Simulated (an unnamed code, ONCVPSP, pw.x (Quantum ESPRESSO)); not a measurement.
Equation-of-state test of one ONCV potential (copper (Cu))

| Property | Result |
| --- | --- |
| Element | Cu |
| Generator | ONCVPSP 4.0.1.1 (patched build) |
| Type | optimised norm-conserving Vanderbilt (ONCV) |
| Functional | PBE |
| Relativity | scalar-relativistic |
| Frozen core | [Ne] |
| Valence charge | 19 |
| Reference configuration | 3s2 3p6 3d10 4s1 |
| Partial waves | 3s+4s: rc 1.15 bohr, ncon 4, nbas 8, qcut 8.6 1/bohr, 2 projectors; 3p: rc 1.05 bohr, ncon 4, nbas 8, qcut 10.3 1/bohr, 2 projectors, debl 3.1 Ha; 3d: rc 1.60 bohr, ncon 4, nbas 9, qcut 9.1 1/bohr, 2 projectors, debl 2.8 Ha |
| Local potential | polynomial inside 1.00 bohr (lpopt 5, dvloc0 0 Ha) |
| Core correction | Teter function, fcfact 5.5, rcfact 1.4 |

Atomic tests: cutoffs needed: 44 Ha and 51 Ha (the cutoffs (Ha) at which the residual kinetic energy of the hardest occupied pseudo-wave falls to 1 and 0.1 mHa per electron); ghost test: no bound ghost flagged; no localised positive-energy state flagged; configuration tests: 1 of 4 tests not solved or not reliable.

Crystal test: bcc Cu in pw.x 7.5, no spin, 16³ k-points, Fermi–Dirac smearing 0.01 Ry, cutoffs 120/480 Ry. The reference is all-electron LAPW (unnamed code) with the same functional, mesh and smearing; V0 and B0 come from Birch–Murnaghan fits to the pressures at five volumes. Errors are pseudo minus all-electron; Δ is the rms difference of the E(V) curves that follow from these fits, minima aligned, over ±6 % about the mean V0. Mesh and smearing are coarse, so the numbers serve the comparison and aren't converged zero-temperature values; the lattice is a test structure that the element need not adopt.

```csv
V (Å³/atom),P all-electron (GPa),P pseudo (GPa)
11.418,7.97,6.45
11.719,3.63,0.96
12.019,-0.10,-3.84
12.319,-3.30,-7.93
12.620,-6.04,-11.25
```

All-electron: a0 = 2.885 Å (V0 = 12.01 Å³/atom), B0 = 138.4 GPa.

Pseudopotential: mean pressure error (GPa): -3.56; a0 (Å): 2.866; a0 error (%): -0.67; B0 error (%): +41.3; Δ (meV/atom): 8.7. This is a poor potential for the solid. Atomic configuration tests: 1 of 4 tests not solved or not reliable.

Problem. At the middle volume, how do free energy and pressure move when the wave cutoff is lowered (ecutrho kept at four times it)?

Solution.

```tsv
cutoff (Ry)	shift of F (meV/atom)	shift of P (GPa)
54	+18184.9	-1077.50
72	+1508.8	-139.44
96	+42.3	-6.15
```

The run at the middle volume (145 k-points, 9 iterations) took about 1.9 min on one core of a shared host (Neoverse-N1, 64 threads, 124 GiB, load 51).
